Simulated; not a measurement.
Level of theory: DFT PBE, scalar-relativistic, plane waves, PAW. Settings: cutoff 420 eV, Γ-centred meshes spaced at most about 0.3 Å⁻¹, and about 0.25 Å⁻¹ or finer for metals (2π included), Gaussian smearing. No spin polarisation in the final relaxations.

These are static total energies at zero pressure. All come from trial cells, and lower structures may exist.

Problem. Order these relaxed structures of Ga3BSb4 by energy, lowest first, with the energy over the lowest of them.
1.

```cif
data_structure
_symmetry_space_group_name_H-M 'P-4m2'
_symmetry_Int_Tables_number 115
_cell_length_a 4.2017
_cell_length_b 4.2017
_cell_length_c 12.1257
_cell_angle_alpha 90.000
_cell_angle_beta 90.000
_cell_angle_gamma 90.000
_cell_volume 214.07
loop_
_atom_site_label
_atom_site_type_symbol
_atom_site_symmetry_multiplicity
_atom_site_Wyckoff_symbol
_atom_site_fract_x
_atom_site_fract_y
_atom_site_fract_z
_atom_site_occupancy
Ga1 Ga 2 e 0.00000 0.00000 0.73491 1
Ga2 Ga 1 b 0.50000 0.50000 0.00000 1
B1 B 1 c 0.50000 0.50000 0.50000 1
Sb1 Sb 2 g 0.50000 0.00000 0.86718 1
Sb2 Sb 2 g 0.50000 0.00000 0.39848 1
```

2.

```cif
data_structure
_symmetry_space_group_name_H-M 'P3m1'
_symmetry_Int_Tables_number 156
_cell_length_a 4.2116
_cell_length_b 4.2116
_cell_length_c 14.0133
_cell_angle_alpha 90.000
_cell_angle_beta 90.000
_cell_angle_gamma 120.000
_cell_volume 215.26
loop_
_atom_site_label
_atom_site_type_symbol
_atom_site_symmetry_multiplicity
_atom_site_Wyckoff_symbol
_atom_site_fract_x
_atom_site_fract_y
_atom_site_fract_z
_atom_site_occupancy
Ga1 Ga 1 a 0.00000 0.00000 0.25076 1
Ga2 Ga 1 c 0.66667 0.33333 0.98957 1
Ga3 Ga 1 c 0.66667 0.33333 0.51225 1
B1 B 1 a 0.00000 0.00000 0.75288 1
Sb1 Sb 1 a 0.00000 0.00000 0.44168 1
Sb2 Sb 1 a 0.00000 0.00000 0.91839 1
Sb3 Sb 1 c 0.66667 0.33333 0.18015 1
Sb4 Sb 1 c 0.66667 0.33333 0.70411 1
```

Solution. 1 (0 meV/atom), 2 (29 meV/atom). Forms: 1 Ga and B ordered on zinc blende sites, P-4m2; 2 Ga and B ordered on wurtzite sites, P3m1. Counting Sb atoms around B and Ga (those within 1.25 times the shortest such distance or 1.15 times the sum of covalent radii): cell 1 has Ga 4, B 4; cell 2 has Ga 4, B 4. Even the lowest lies +0.08 eV/atom against the elements.

Spin–orbit coupling, which can matter for Sb, is left out. Cells relaxed within their symmetry can be saddle points. Some candidate types were left out of the draw beforehand, so a known form may be missing.

Cost: of two of the runs behind this (PBE cell relaxation; inputs of 8 atoms), the shorter took 13 min of wall time and the longer 14 min, on one thread of Intel Xeon at 2.5 GHz (Skylake/Cascade Lake). Launch command: `dft run input.yaml --threads 1 --pin off --max-ram 2560MiB --backend cpu --events-out ev --progress --plain --runs-dir out`. The hosts were shared, and the program was a development build.
